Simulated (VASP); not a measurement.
# Native point defects of TiO2 (Anatase), part 2 of 9

Aim: formation energies of the vacancies and antisites of TiO2 (Anatase), in the two limits of its composition. The start is a cell from a database of measured crystal structures.

VASP 6.6.1, plane waves and PAW; the level of theory is named at each step.

So far. Step 2 (The host at zero pressure): The run ended after 12 ionic steps, 0.065 eV below its first step, once forces and stress met EDIFFG = -0.02. The relaxed cell has a = 3.821, c = 9.701 Å (conventional setting).

## 3. Screening in the host

Level of this step: PBE, no spin polarisation; plane waves and PAW (Ti, O) (VASP).

Charged cells interact with their images through the host's screening, so the correction needs its dielectric constant.

INCAR

```
SYSTEM = TiO2
PREC = Accurate
ENCUT = 400
EDIFF = 1E-08
NELM = 120
ISMEAR = 0
SIGMA = 0.05
LREAL = .FALSE.
ALGO = Normal
GGA = PE
NBANDS = 22
LASPH = .TRUE.
LWAVE = .FALSE.
LCHARG = .FALSE.
KPAR = 8
LEPSILON = .TRUE.
IBRION = 8
NSW = 1
```

POSCAR

```
TiO2
1.0
   -1.9104203858      1.9104203858      4.8505719793
    1.9104203858     -1.9104203858      4.8505719793
    1.9104203858      1.9104203858     -4.8505719793
Ti O
2 4
Direct
    0.7500000000      0.2500000000      0.5000000000
    0.0000000000      0.0000000000      0.0000000000
    0.7932817343      0.7932817343      0.0000000000
    0.5432817343      0.0432817343      0.5000000000
    0.9567182657      0.4567182657      0.5000000000
    0.2067182657      0.2067182657      0.0000000000
```

KPOINTS

```
Automatic mesh
0
Gamma
8 8 8
0 0 0
```

The projector-augmented-wave data sets are Ti and O (PBE family, release 64).

Command:

```sh
$ mpirun -np 8 vasp_std
```

What it wrote:

```text
[banner, memory and clock lines left out]
running    8 mpi-ranks, on    1 nodes
 distrk:  each k-point on    1 cores,    8 groups
 distr:  one band on    1 cores,    1 groups

 POSCAR found type information on POSCAR TiO
 POSCAR found :  2 types and       6 ions
 [... a notice as in an earlier step ...]

 LDA part: xc-table for (Slater+PW92), standard interpolation
 POSCAR, INCAR and KPOINTS ok, starting setup
 FFT: planning ... GRIDC
 FFT: planning ... GRID_SOFT
 FFT: planning ... GRID
 WAVECAR not read
 entering main loop
       N       E                     dE             d eps       ncg     rms          rms(c)
DAV:   1     0.330389570303E+03    0.33039E+03   -0.12367E+04  2612   0.116E+03
DAV:   2    -0.179386644421E+02   -0.34833E+03   -0.33478E+03  3454   0.313E+02
DAV:   3    -0.692228627223E+02   -0.51284E+02   -0.50771E+02  3370   0.151E+02
DAV:   4    -0.709499280391E+02   -0.17271E+01   -0.17255E+01  2838   0.318E+01
DAV:   5    -0.710051114573E+02   -0.55183E-01   -0.55151E-01  3452   0.555E+00    0.413E+01
DAV:   6    -0.541883500182E+02    0.16817E+02   -0.10420E+02  3814   0.674E+01    0.136E+01
DAV:   7    -0.536936694862E+02    0.49468E+00   -0.17955E+01  3618   0.355E+01    0.131E+01
DAV:   8    -0.533859004027E+02    0.30777E+00   -0.66273E+00  2858   0.230E+01    0.589E+00
DAV:   9    -0.530531599086E+02    0.33274E+00   -0.16545E+00  2854   0.124E+01    0.428E-01
DAV:  10    -0.530573746999E+02   -0.42148E-02   -0.64910E-02  3158   0.181E+00    0.396E-01
DAV:  11    -0.530695442590E+02   -0.12170E-01   -0.11204E-01  3122   0.215E+00    0.968E-01
DAV:  12    -0.530560008263E+02    0.13543E-01   -0.77285E-02  3850   0.226E+00    0.157E-01
DAV:  13    -0.530560891158E+02   -0.88289E-04   -0.35325E-03  2650   0.458E-01    0.498E-02
DAV:  14    -0.530560886332E+02    0.48260E-06   -0.13019E-04  3302   0.101E-01    0.122E-02
DAV:  15    -0.530560873619E+02    0.12713E-05   -0.20117E-05  2924   0.385E-02    0.765E-03
DAV:  16    -0.530560872499E+02    0.11201E-06   -0.34111E-06  2614   0.154E-02    0.258E-03
DAV:  17    -0.530560874951E+02   -0.24521E-06   -0.33758E-07  3572   0.478E-03    0.114E-03
DAV:  18    -0.530560875051E+02   -0.99822E-08   -0.10708E-07  2602   0.202E-03    0.377E-04
DAV:  19    -0.530560875405E+02   -0.35466E-07   -0.54892E-09  1298   0.870E-04    0.107E-04
DAV:  20    -0.530560875517E+02   -0.11216E-07   -0.23070E-09  1298   0.285E-04    0.794E-05
DAV:  21    -0.530560875527E+02   -0.96998E-09   -0.56554E-10  1298   0.231E-04
   1 F= -.53056088E+02 E0= -.53056088E+02  d E =-.650171E-11
 Linear response reoptimize wavefunctions to high precision
DAV:   1    -0.530560875536E+02   -0.93814E-09   -0.36779E-10  1298   0.139E-04
DAV:   2    -0.530560875536E+02   -0.31832E-11   -0.65261E-11  1298   0.713E-05
 Linear response G [H, r] |phi>, progress :
  Direction:   1
       N       E                     dE             d eps       ncg     rms
RMM:   1    -0.116530872853E+03   -0.11653E+03    0.78357E+01  5664   0.124E+02
RMM:   2    -0.116971244722E+03   -0.44037E+00   -0.10065E+01  4036   0.287E+01
RMM:   3    -0.117700318984E+03   -0.72907E+00   -0.17321E+00  4676   0.634E+00
RMM:   4    -0.117730009520E+03   -0.29691E-01   -0.69547E-02  4545   0.128E+00
RMM:   5    -0.117732577061E+03   -0.25675E-02   -0.62719E-03  4633   0.320E-01
RMM:   6    -0.117732733736E+03   -0.15668E-03   -0.41123E-04  4648   0.756E-02
RMM:   7    -0.117732747415E+03   -0.13679E-04   -0.36531E-05  4682   0.199E-02
RMM:   8    -0.117732748435E+03   -0.10205E-05   -0.34023E-06  4543   0.517E-03
RMM:   9    -0.117732748653E+03   -0.21749E-06    0.17652E-05  4186   0.164E-03
RMM:  10    -0.117732748696E+03   -0.43469E-07   -0.40071E-05  3614   0.631E-04
RMM:  11    -0.117732748829E+03   -0.13304E-06   -0.11107E-05  3082   0.377E-04
RMM:  12    -0.117732748846E+03   -0.16780E-07    0.38291E-05  2487   0.307E-04
RMM:  13    -0.117732748866E+03   -0.20392E-07   -0.10500E-07  2228   0.297E-04
RMM:  14    -0.117732748929E+03   -0.62351E-07    0.87021E-06  2042   0.292E-04
RMM:  15    -0.117732748819E+03    0.10995E-06    0.87281E-06  1828   0.294E-04
 Linear response G [H, r] |phi>, progress :
  Direction:   2
       N       E                     dE             d eps       ncg     rms
RMM:   1    -0.116583360044E+03   -0.11658E+03    0.95211E+01  5741   0.124E+02
RMM:   2    -0.116855966347E+03   -0.27261E+00   -0.10812E+01  4124   0.287E+01
RMM:   3    -0.117557782535E+03   -0.70182E+00   -0.17791E+00  4707   0.632E+00
RMM:   4    -0.117586582091E+03   -0.28800E-01   -0.71328E-02  4596   0.127E+00
RMM:   5    -0.117589203964E+03   -0.26219E-02   -0.58954E-03  4664   0.313E-01
RMM:   6    -0.117589369534E+03   -0.16557E-03   -0.42952E-04  4699   0.746E-02
RMM:   7    -0.117589383325E+03   -0.13791E-04   -0.33340E-05  4723   0.193E-02
RMM:   8    -0.117589384295E+03   -0.96968E-06   -0.31450E-06  4547   0.493E-03
RMM:   9    -0.117589384530E+03   -0.23520E-06   -0.67064E-06  4217   0.158E-03
RMM:  10    -0.117589384399E+03    0.13162E-06   -0.94713E-05  3651   0.617E-04
RMM:  11    -0.117589384502E+03   -0.10307E-06   -0.41058E-05  3112   0.375E-04
RMM:  12    -0.117589384521E+03   -0.19264E-07    0.38964E-06  2592   0.309E-04
RMM:  13    -0.117589384522E+03   -0.12391E-08   -0.22269E-05  2348   0.298E-04
RMM:  14    -0.117589384542E+03   -0.19523E-07   -0.17284E-05  2161   0.295E-04
RMM:  15    -0.117589384543E+03   -0.10820E-08   -0.22321E-05  2016   0.296E-04
 Linear response G [H, r] |phi>, progress :
  Direction:   3
       N       E                     dE             d eps       ncg     rms
RMM:   1    -0.121910602786E+03   -0.12191E+03    0.70248E+01  5837   0.125E+02
RMM:   2    -0.116703801245E+03    0.52068E+01   -0.13994E+01  3867   0.319E+01
RMM:   3    -0.117705972213E+03   -0.10022E+01   -0.19513E+00  4560   0.721E+00
RMM:   4    -0.117761399840E+03   -0.55428E-01   -0.11318E-01  4446   0.161E+00
RMM:   5    -0.117764501610E+03   -0.31018E-02   -0.78956E-03  4494   0.380E-01
RMM:   6    -0.117764774098E+03   -0.27249E-03   -0.77832E-04  4491   0.102E-01
RMM:   7    -0.117764791769E+03   -0.17670E-04   -0.49578E-05  4507   0.258E-02
RMM:   8    -0.117764793653E+03   -0.18839E-05   -0.47679E-06  4268   0.652E-03
RMM:   9    -0.117764793786E+03   -0.13366E-06   -0.24324E-07  3885   0.181E-03
RMM:  10    -0.117764793803E+03   -0.16921E-07    0.63835E-07  3283   0.498E-04
RMM:  11    -0.117764793800E+03    0.33880E-08    0.17194E-06  2844   0.158E-04
RMM:  12    -0.117764793808E+03   -0.78371E-08   -0.27711E-06  2152   0.626E-05
RMM:  13    -0.117764793816E+03   -0.84634E-08   -0.26146E-06  1804   0.441E-05
RMM:  14    -0.117764793819E+03   -0.28357E-08    0.22133E-07  1499   0.403E-05
[...]
N       E                     dE             d eps       ncg     rms          rms(c)
RMM:   1    -0.373975347657E-01   -0.37398E-01   -0.37066E-02 12864   0.177E+00
RMM:   2    -0.344072899264E-01    0.29902E-02   -0.30399E-03 10226   0.461E-01    0.249E-01
RMM:   3    -0.331797848075E-01    0.12275E-02   -0.53050E-04 10656   0.141E-01    0.155E-01
RMM:   4    -0.324117612422E-01    0.76802E-03   -0.33405E-04  9299   0.147E-01    0.773E-03
RMM:   5    -0.324219193790E-01   -0.10158E-04   -0.29997E-05 11797   0.352E-02    0.699E-03
RMM:   6    -0.324257239966E-01   -0.38046E-05   -0.77445E-07 10918   0.643E-03    0.384E-03
RMM:   7    -0.324311997553E-01   -0.54758E-05   -0.36939E-07 11456   0.367E-03    0.420E-04
RMM:   8    -0.324321960384E-01   -0.99628E-06   -0.43635E-08 11976   0.825E-04    0.159E-04
RMM:   9    -0.324326084178E-01   -0.41238E-06    0.20679E-08 11728   0.240E-04    0.631E-05
RMM:  10    -0.324327874585E-01   -0.17904E-06    0.42664E-09 11891   0.951E-05    0.237E-05
RMM:  11    -0.324328181235E-01   -0.30665E-07    0.21732E-09 11689   0.342E-05    0.830E-06
RMM:  12    -0.324328335656E-01   -0.15442E-07    0.38879E-10 12119   0.167E-05    0.458E-06
RMM:  13    -0.324328346901E-01   -0.11244E-08    0.83819E-10 11180   0.444E-06    0.185E-06
 first order change of Fermi-energy  -0.20739E-04
 force on displaced ion       1 direction 1 :  -3.818   0.000  -0.001
 Born effective charge ion    1 direction 1 :   6.876   0.000  -0.000
 Linear response progress:
  Degree of freedom:   2/  5
       N       E                     dE             d eps       ncg     rms          rms(c)
RMM:   1    -0.412546309205E-01   -0.41255E-01   -0.29474E-02  9617   0.189E+00
RMM:   2    -0.350004347207E-01    0.62542E-02   -0.80813E-03  6301   0.577E-01    0.251E-01
RMM:   3    -0.332397217828E-01    0.17607E-02   -0.14739E-03  6421   0.222E-01    0.163E-01
RMM:   4    -0.323822972550E-01    0.85742E-03   -0.76376E-04  6515   0.187E-01    0.590E-02
RMM:   5    -0.322979662423E-01    0.84331E-04   -0.51183E-05  5807   0.760E-02    0.153E-02
RMM:   6    -0.323120984467E-01   -0.14132E-04   -0.55093E-05  7301   0.442E-02    0.119E-02
RMM:   7    -0.323141416652E-01   -0.20432E-05   -0.19070E-05  6967   0.181E-02    0.328E-03
RMM:   8    -0.323146467136E-01   -0.50505E-06   -0.42593E-06  7449   0.655E-03    0.932E-04
RMM:   9    -0.323157481516E-01   -0.11014E-05    0.10605E-07  7442   0.146E-03    0.514E-04
RMM:  10    -0.323164523163E-01   -0.70416E-06   -0.57514E-07  7477   0.926E-04    0.905E-05
RMM:  11    -0.323164619932E-01   -0.96770E-08    0.24177E-08  7501   0.176E-04    0.520E-05
 first order change of Fermi-energy  -0.10723E-03
 force on displaced ion       1 direction 3 :   0.000  -0.000 -16.115
 Born effective charge ion    1 direction 3 :   0.000   0.000   6.034
 Linear response progress:
  Degree of freedom:   3/  5
       N       E                     dE             d eps       ncg     rms          rms(c)
RMM:   1    -0.382136563794E+00   -0.38214E+00    0.31592E-01 13130   0.381E+00
RMM:   2    -0.371077302909E+00    0.11059E-01   -0.15527E-02  9948   0.743E-01    0.225E-01
RMM:   3    -0.373124446147E+00   -0.20471E-02   -0.20548E-03 10279   0.243E-01    0.126E-01
RMM:   4    -0.375482173061E+00   -0.23577E-02   -0.83000E-04  9275   0.186E-01    0.251E-02
RMM:   5    -0.375619997960E+00   -0.13782E-03   -0.11784E-04 12065   0.582E-02    0.106E-02
RMM:   6    -0.375498036388E+00    0.12196E-03   -0.69069E-06  9898   0.173E-02    0.193E-03
RMM:   7    -0.375536411076E+00   -0.38375E-04   -0.79976E-07 11106   0.590E-03    0.169E-03
RMM:   8    -0.375513228707E+00    0.23182E-04   -0.22238E-07 10461   0.346E-03    0.127E-04
RMM:   9    -0.375513866133E+00   -0.63743E-06   -0.23857E-08 12049   0.948E-04    0.964E-05
RMM:  10    -0.375514016972E+00   -0.15084E-06   -0.16783E-09 12087   0.235E-04    0.410E-05
RMM:  11    -0.375514336785E+00   -0.31981E-06   -0.17019E-11 11257   0.652E-05    0.181E-05
RMM:  12    -0.375514631675E+00   -0.29489E-06   -0.82941E-10 10999   0.383E-05    0.660E-06
RMM:  13    -0.375514663100E+00   -0.31426E-07   -0.25665E-09 12112   0.130E-05    0.265E-06
RMM:  14    -0.375514639565E+00    0.23536E-07   -0.21014E-09 11272   0.475E-06    0.923E-07
RMM:  15    -0.375514646815E+00   -0.72502E-08   -0.94967E-10  8250   0.166E-06    0.396E-07
 first order change of Fermi-energy  -0.39648E-04
 force on displaced ion       3 direction 1 : -14.515  -0.000  -0.001
 Born effective charge ion    3 direction 1 :  -5.756   0.000   0.000
 Linear response progress:
  Degree of freedom:   4/  5
       N       E                     dE             d eps       ncg     rms          rms(c)
RMM:   1    -0.369229099947E+00   -0.36923E+00    0.27452E-01 12506   0.353E+00
RMM:   2    -0.366044078657E+00    0.31850E-02   -0.12118E-02  9727   0.575E-01    0.115E-01
RMM:   3    -0.367863265031E+00   -0.18192E-02   -0.12809E-03 10458   0.184E-01    0.563E-02
RMM:   4    -0.369480737203E+00   -0.16175E-02   -0.40690E-04  9907   0.114E-01    0.158E-02
RMM:   5    -0.369701901978E+00   -0.22116E-03   -0.49092E-05 11961   0.328E-02    0.615E-03
RMM:   6    -0.369606036622E+00    0.95865E-04   -0.27608E-06 10169   0.961E-03    0.917E-04
RMM:   7    -0.369625825240E+00   -0.19789E-04   -0.30616E-07 11306   0.292E-03    0.412E-04
RMM:   8    -0.369620510895E+00    0.53143E-05   -0.13962E-08 12012   0.951E-04    0.693E-05
RMM:   9    -0.369619574718E+00    0.93618E-06   -0.25407E-09 11616   0.217E-04    0.510E-05
RMM:  10    -0.369619688507E+00   -0.11379E-06    0.95519E-10 11816   0.776E-05    0.317E-05
RMM:  11    -0.369620329592E+00   -0.64109E-06   -0.12084E-09 10441   0.583E-05    0.542E-06
RMM:  12    -0.369620375439E+00   -0.45847E-07    0.79505E-10 12252   0.172E-05    0.476E-06
RMM:  13    -0.369620339899E+00    0.35540E-07    0.88065E-09 10727   0.599E-06    0.852E-07
RMM:  14    -0.369620326913E+00    0.12987E-07   -0.65562E-09  9675   0.245E-06    0.550E-07
RMM:  15    -0.369620328998E+00   -0.20850E-08   -0.39769E-09  5148   0.954E-07    0.186E-07
 first order change of Fermi-energy  -0.45973E-04
 force on displaced ion       3 direction 2 :  -0.000  -3.202   0.000
 Born effective charge ion    3 direction 2 :   0.000  -1.101  -0.000
 Linear response progress:
  Degree of freedom:   5/  5
       N       E                     dE             d eps       ncg     rms          rms(c)
RMM:   1    -0.382225132682E+00   -0.38223E+00    0.30646E-01  8267   0.376E+00
RMM:   2    -0.373899858681E+00    0.83253E-02   -0.17296E-02  6139   0.696E-01    0.303E-01
RMM:   3    -0.375561355892E+00   -0.16615E-02   -0.31626E-03  5352   0.380E-01    0.258E-01
RMM:   4    -0.376438616404E+00   -0.87726E-03   -0.55609E-04  5284   0.182E-01    0.111E-01
RMM:   5    -0.377506199234E+00   -0.10676E-02   -0.34562E-04  6770   0.105E-01    0.235E-02
RMM:   6    -0.377544781857E+00   -0.38583E-04   -0.18652E-05  7319   0.253E-02    0.113E-02
RMM:   7    -0.377487338647E+00    0.57443E-04   -0.36520E-06  6830   0.135E-02    0.235E-03
RMM:   8    -0.377484430406E+00    0.29082E-05   -0.43465E-07  6302   0.523E-03    0.159E-03
RMM:   9    -0.377486734609E+00   -0.23042E-05   -0.11459E-07  7350   0.195E-03    0.806E-04
RMM:  10    -0.377491096016E+00   -0.43614E-05   -0.14044E-08  6284   0.115E-03    0.265E-04
RMM:  11    -0.377490114279E+00    0.98174E-06   -0.88107E-09  6939   0.477E-04    0.778E-05
RMM:  12    -0.377489970485E+00    0.14379E-06   -0.35347E-09  7210   0.190E-04    0.463E-05
RMM:  13    -0.377490029825E+00   -0.59340E-07    0.18909E-09  7487   0.997E-05    0.247E-05
RMM:  14    -0.377490142420E+00   -0.11260E-06    0.12418E-10  7034   0.309E-05    0.791E-06
RMM:  15    -0.377490120182E+00    0.22239E-07   -0.97219E-10  7486   0.201E-05    0.555E-06
RMM:  16    -0.377490093173E+00    0.27008E-07   -0.36954E-09  6970   0.752E-06    0.105E-06
RMM:  17    -0.377490093790E+00   -0.61637E-09   -0.42813E-09  7183   0.335E-06    0.782E-07
 first order change of Fermi-energy  -0.35746E-01
 force on displaced ion       3 direction 3 :  -0.000   0.000 -12.066
 Born effective charge ion    3 direction 3 :   0.000   0.000  -3.008
 Born effective charges drift removed
 Linear response finished
```

The job ended after 11 min (8 MPI ranks of AMD EPYC 7R43, shared host; peak memory 4.6 GiB; 69 min of CPU time).

(Continued in part 3 of 9.)

[Lines on the potential files, build, host, timing and source positions are cut from VASP's logs without a mark.]

[Logs are printed without paths, hosts, clocks, repeated set-up lines and the standing remarks that a program may print on its own settings, such as how far it seeks lower states.]

[Hosts, paths, dates, database ids (printed as entryN), source tags and the programs' standing remarks are cut or masked in the printed files.]

[In band tables of VASP the shares of atoms and orbitals are scaled to a sum of 1 inside the atoms' spheres.]

[Runs that stopped without an error message from VASP are left out.]
